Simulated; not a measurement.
Computed with DFT PBE, scalar-relativistic, plane waves, PAW. Settings: cutoff 420 eV, Γ-centred meshes spaced at most about 0.3 Å⁻¹, and about 0.25 Å⁻¹ or finer for metals (2π included), Gaussian smearing. No spin polarisation.

Each guess is relaxed in cell and atoms at zero pressure, on a coarse mesh first where it starts far from rest and then on a converged one. The steps can't lower the symmetry of the start, but it can rise. Energies are static (0 K, no zero-point motion).

Two unrelaxed guesses for Sn2PbO2:

A.

```
Sn Pb O
1.0
     4.22849    0.00000    0.00000
    -2.11424    3.66198    0.00000
     0.00000    0.00000    7.52218
Sn Pb O
2 1 2
Direct
  0.00000 0.00000 0.58607
  0.66667 0.33333 0.41746
  0.00000 0.00000 0.01853
  0.00000 0.00000 0.26458
  0.66667 0.33333 0.65097
```

B.

```
Sn Pb O
1.0
     1.97398   -7.26484    0.00000
     1.97398    7.26484    0.00000
     0.00000    0.00000    3.78914
Sn Pb O
2 1 2
Direct
  0.20006 0.79994 0.00000
  0.79994 0.20006 0.00000
  0.00000 0.00000 0.00000
  0.36245 0.63755 0.50000
  0.63755 0.36245 0.50000
```

**Question.** Where do they end, and which end is lower?

**Answer.** A ends lower, by 274 meV/atom. A: P3m1 at 23.3 Å³/atom → P3m1 at 23.0 Å³/atom; B: Cmmm at 21.7 Å³/atom → Cmmm at 20.2 Å³/atom. Counting O atoms around Pb and Sn (those within 1.25 times the shortest such distance or 1.15 times the sum of covalent radii, 1.27 where that leaves under three; the shortest distance is added where it exceeds 1.18 times the sum of covalent radii), the end of A has Sn 4, Pb 4 from 4.2 Å and the end of B has Sn 4, Pb 8 from 3.8 Å. End of A. Conventional cell: a = 3.746 Å, c = 9.456 Å. Sn on its first site is surrounded by 4 O at 2.20–2.26 Å and 1 Pb at 3.10 Å; around Pb lies 1 Sn at 3.10 Å; O on its first site is surrounded by 4 Sn at 2.20–2.29 Å and 3 O at 2.67 Å; 2 more sites not described. End of B. Conventional cell: a = 3.235 Å, b = 18.550 Å, c = 3.374 Å. Around Sn lie 4 O at 2.34 Å and 1 Pb at 3.15 Å; around Pb lie 2 Sn at 3.15 Å, 4 Pb at 3.24–3.37 Å and 8 O at 3.80 Å; O is surrounded by 4 Sn at 2.34 Å, 4 O at 3.24–3.37 Å, 2 Sn at 3.56 Å, 2 O at 3.67 Å and 4 Pb at 3.80 Å.

Ends held by symmetry can be saddle points. Weakly bound directions are ill-defined at this level, which has no dispersion term (P3m1), and this can change margins and order among such cells. Spin–orbit coupling, which can matter for Pb, is left out.
